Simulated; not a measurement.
The cell is a 10-atom cell of AlGaO3 built on the corundum structure (relaxed group R-3); cell and atoms were relaxed with r2SCAN. Al has 6 O at 1.87–1.96 Å; Ga has 6 O at 1.91–2.09 Å; O has 2 Al at 1.87–1.96 Å and 2 Ga at 1.91–2.09 Å.

Space group R-3:H (No. 148). a = 4.868 Å, b = 4.868 Å, c = 13.241 Å, α = 90.00°, β = 90.00°, γ = 120.00°
```
atom  site  symmetry       x       y       z
  Al    6c        3.  0.6667  0.3333  0.1824
  Ga    6c        3.  0.3333  0.6667  0.3082
   O   18f         1  0.6768  0.0333  0.0861
```

3 runs of a PAW code on this cell differ in the functional (and in the settings that go with it). Levels are in eV from each run's valence top; v1 is the last filled band, c1 the first empty one.

Run A, mean stress -0.7 GPa (compression positive):
```
point     v5     v3     v1    c1     c2     c3
    Γ  -0.41  -0.20  -0.13  6.78   9.83  11.57
    T  -1.82  -0.57  -0.20  9.29   9.90  10.83
   H₂  -1.05  -0.72  -0.41  9.61  10.12  11.57
    L  -1.14  -0.91  -0.16  9.42   9.61  11.61
```

Run B, mean stress -0.6 GPa (compression positive):
```
point     v5     v3     v1    c1    c2     c3
    Γ  -0.40  -0.20  -0.14  6.04  9.06  10.80
    T  -1.81  -0.57  -0.20  8.53  9.13  10.07
   H₂  -1.04  -0.72  -0.40  8.84  9.35  10.81
    L  -1.13  -0.91  -0.16  8.66  8.84  10.84
```

Run C, mean stress 0.0 GPa (compression positive):
```
point     v5     v3     v1    c1    c2    c3
    Γ  -0.37  -0.20  -0.15  4.98  7.88  9.78
    T  -1.73  -0.54  -0.20  7.33  7.98  8.90
   H₂  -0.99  -0.66  -0.38  7.61  8.09  9.75
    L  -1.11  -0.84  -0.15  7.46  7.60  9.81
```

Task: Match the runs to r2SCAN, HSE06, PBE0.

Result: A is PBE0, B is HSE06, C is r2SCAN. In order of the gap: r2SCAN 4.98, HSE06 6.04, PBE0 6.78 eV. The stress vanishes for r2SCAN, which relaxed the cell.

Spin-unpolarised throughout. Whether this structure exists isn't addressed.

The stress of a hybrid is loosely converged in these runs.

The meshes of the hybrids are coarse, so their gaps aren't converged to the digits shown.

Wall times with 10 atoms in the input: PBE band structure, 4.9 s; r2SCAN single point, 8.4 s; PBE relaxation, 29 s; r2SCAN relaxation, 39 s; HSE06 single point, 94 s; PBE0 single point, 95 s. They ran on 4 threads of Arm Neoverse V1. Launch command: `dft run input.yaml --threads 4 --pin off --max-ram 6451MiB --backend cpu --events-out ev --progress --plain --runs-dir out`. The times give a sense of scale, and aren't a controlled comparison. The hosts were shared, and the program was a development build.
